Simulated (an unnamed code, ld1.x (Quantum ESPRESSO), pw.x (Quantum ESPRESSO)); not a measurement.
**What a changed setting does to a pw.x run (bcc Tl)**

Potential: norm-conserving Troullier–Martins (Kleinman–Bylander form), ld1.x (Quantum ESPRESSO) 7.5, LDA (PW92); core [Xe] 4f14, reference 5d10 6s2 6p1; waves: 6p (bound): rc 2.50 bohr; 5d (bound): rc 2.15 bohr; 6s (bound): rc 1.70 bohr; local part: the s channel; core correction: Bessel-smoothed model core inside 0.85 bohr.

The reference run (k-mesh 12³, cutoffs 110/440 Ry, Fermi–Dirac 0.01 Ry, mixing_beta 0.4, conv_thr 1e-9, no spin) gives 0.06 GPa at 27.495 Å³/atom, where all-electron LAPW gives -0.27 GPa. This run, with its own iteration cap, changes electron_maxstep to 6, a wrong or extreme entry chosen on purpose.

```
&control
  calculation='scf', prefix='x', pseudo_dir='./', outdir='./tmp', tstress=.true., disk_io='none'
/
&system
  ibrav=0, nat=1, ntyp=1, ecutwfc=110, ecutrho=440, nbnd=14,
  occupations='smearing', smearing='fd', degauss=0.01
/
&electrons
  conv_thr=1e-09, mixing_beta=0.4, electron_maxstep=6
/
ATOMIC_SPECIES
Tl 1.0 Tl.UPF
CELL_PARAMETERS angstrom
  -1.90136098 1.90136098 1.90136098
  1.90136098 -1.90136098 1.90136098
  1.90136098 1.90136098 -1.90136098
ATOMIC_POSITIONS crystal
Tl 0.0000 0.0000 0.0000
K_POINTS automatic
12 12 12 0 0 0
```

```bash
pw.x < Tl.scf.in > Tl.scf.out
```

Q: How does the run end?

A: It does not reach self-consistency within its iteration cap.

```
Message from routine setup:
     using ibrav=0 with symmetry is DISCOURAGED, use correct ibrav instead
     lattice parameter (alat)  =       6.2233  a.u.
     unit-cell volume          =     185.5455 (a.u.)^3
     number of electrons       =        13.00
     number of Kohn-Sham states=           14
     kinetic-energy cutoff     =     110.0000  Ry
     charge density cutoff     =     440.0000  Ry
     scf convergence threshold =      1.0E-09
     Exchange-correlation= PW
     number of k points=    72  Fermi-Dirac smearing, width (Ry)=  0.0100
     iteration #  1     ecut=   110.00 Ry     beta= 0.40
     total energy              =    -165.15497981 Ry
     estimated scf accuracy    <       0.00684439 Ry
     iteration #  2     ecut=   110.00 Ry     beta= 0.40
     total energy              =    -165.15555204 Ry
     estimated scf accuracy    <       0.00051748 Ry
     iteration #  3     ecut=   110.00 Ry     beta= 0.40
     total energy              =    -165.15562577 Ry
     estimated scf accuracy    <       0.00003563 Ry
     iteration #  4     ecut=   110.00 Ry     beta= 0.40
     total energy              =    -165.15562672 Ry
     estimated scf accuracy    <       0.00000014 Ry
     iteration #  5     ecut=   110.00 Ry     beta= 0.40
     total energy              =    -165.15562673 Ry
     estimated scf accuracy    <       0.00000002 Ry
     iteration #  6     ecut=   110.00 Ry     beta= 0.40
     total energy              =    -165.15562674 Ry
     estimated scf accuracy    <          2.4E-09 Ry
     convergence NOT achieved after   6 iterations: stopping
     Message from routine punch:
     Nothing written, as per user request (disk_io='none')
```

The run took about 24 s on one core of a shared host (Intel(R) Xeon(R) 6975P-C, 192 threads, 378 GiB, load 74).
